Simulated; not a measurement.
Method: DFT PBE, scalar-relativistic, plane waves, PAW. The screen uses 420 eV, coarse Γ-centred meshes (up to 0.6 Å⁻¹ on the start cell), Gaussian smearing of 0.15 eV, tolerances of 0.08 eV/Å and 0.8 GPa and 16 steps at most, with the symmetry of each start kept. No spin polarisation. Energies are free energies per atom, good to about 0.1 eV/atom between metallic cells, end volumes are rough, and groups of ends are read at 0.1 Å.

The elements of GaSn3Te3N can be put on the sites of a database cell of Li3CuOF3 (P4/mmm (No. 123)) in more than one way. Two unrelaxed cells with guessed sizes:

First order: Te on the Li sites, Ga on the Cu sites, N on the O sites and Sn on the F sites.

```cif
data_structure
_symmetry_space_group_name_H-M 'P4/mmm'
_symmetry_Int_Tables_number 123
_cell_length_a 3.7967
_cell_length_b 3.7967
_cell_length_c 12.1727
_cell_angle_alpha 90.000
_cell_angle_beta 90.000
_cell_angle_gamma 90.000
_cell_volume 175.46
loop_
_atom_site_label
_atom_site_type_symbol
_atom_site_symmetry_multiplicity
_atom_site_Wyckoff_symbol
_atom_site_fract_x
_atom_site_fract_y
_atom_site_fract_z
_atom_site_occupancy
Ga1 Ga 1 a 0.00000 0.00000 0.00000 1
Sn1 Sn 2 g 0.00000 0.00000 0.27111 1
Sn2 Sn 1 d 0.50000 0.50000 0.50000 1
Te1 Te 2 h 0.50000 0.50000 0.26817 1
Te2 Te 1 b 0.00000 0.00000 0.50000 1
N1 N 1 c 0.50000 0.50000 0.00000 1
```

Second order: Te on the Li sites, N on the Cu sites, Ga on the O sites and Sn on the F sites.

```cif
data_structure
_symmetry_space_group_name_H-M 'P4/mmm'
_symmetry_Int_Tables_number 123
_cell_length_a 3.7967
_cell_length_b 3.7967
_cell_length_c 12.1727
_cell_angle_alpha 90.000
_cell_angle_beta 90.000
_cell_angle_gamma 90.000
_cell_volume 175.46
loop_
_atom_site_label
_atom_site_type_symbol
_atom_site_symmetry_multiplicity
_atom_site_Wyckoff_symbol
_atom_site_fract_x
_atom_site_fract_y
_atom_site_fract_z
_atom_site_occupancy
Ga1 Ga 1 c 0.50000 0.50000 0.00000 1
Sn1 Sn 2 g 0.00000 0.00000 0.27111 1
Sn2 Sn 1 d 0.50000 0.50000 0.50000 1
Te1 Te 2 h 0.50000 0.50000 0.26817 1
Te2 Te 1 b 0.00000 0.00000 0.50000 1
N1 N 1 a 0.00000 0.00000 0.00000 1
```

Question: Which order of the elements ends lower, and by how much?

Answer: The second ends lower, by about 0.27 eV/atom. Both keep their space group. The first ends at 27.6 Å³/atom with a = 4.314 Å, c = 11.883 Å. Ga has 2 Sn at 2.84 Å and 4 N at 3.05 Å; Sn on a site of symmetry 4mm has 1 Ga at 2.84 Å and 5 Te at 3.08–3.10 Å; Te on a site of symmetry 4mm has 1 N at 2.43 Å, 4 Sn at 3.08 Å and 1 Sn at 3.51 Å; N has 2 Te at 2.43 Å and 4 Ga at 3.05 Å; 2 more sites not described. The second ends at 29.2 Å³/atom with a = 4.218 Å, c = 13.149 Å. Ga is surrounded by 4 N at 2.98 Å and 2 Te at 3.04 Å; Sn on a site of symmetry 4mm has 1 N at 2.08 Å and 4 Te at 3.13 Å; Te on a site of symmetry 4mm has 1 Ga at 3.04 Å, 4 Sn at 3.13 Å and 1 Sn at 3.53 Å; N has 2 Sn at 2.08 Å and 4 Ga at 2.98 Å; 2 more sites not described. The lowest end of the whole screen lies 0.16 eV/atom under the better of the two.

These runs have no spin–orbit coupling, which can matter for Te. Both are trial structures, held by their symmetry.

Timing: of two of the runs behind this (PBE cell relaxation; inputs of 8 atoms), the shorter needed 36 s of wall time and the longer 45 s, on one thread of Intel Xeon Platinum 8175M (Skylake/Cascade Lake). Launch command: `dft run input.yaml --threads 1 --pin off --max-ram 2560MiB --backend cpu --events-out ev --progress --plain --runs-dir out`. The hosts were shared, and the program was a development build.
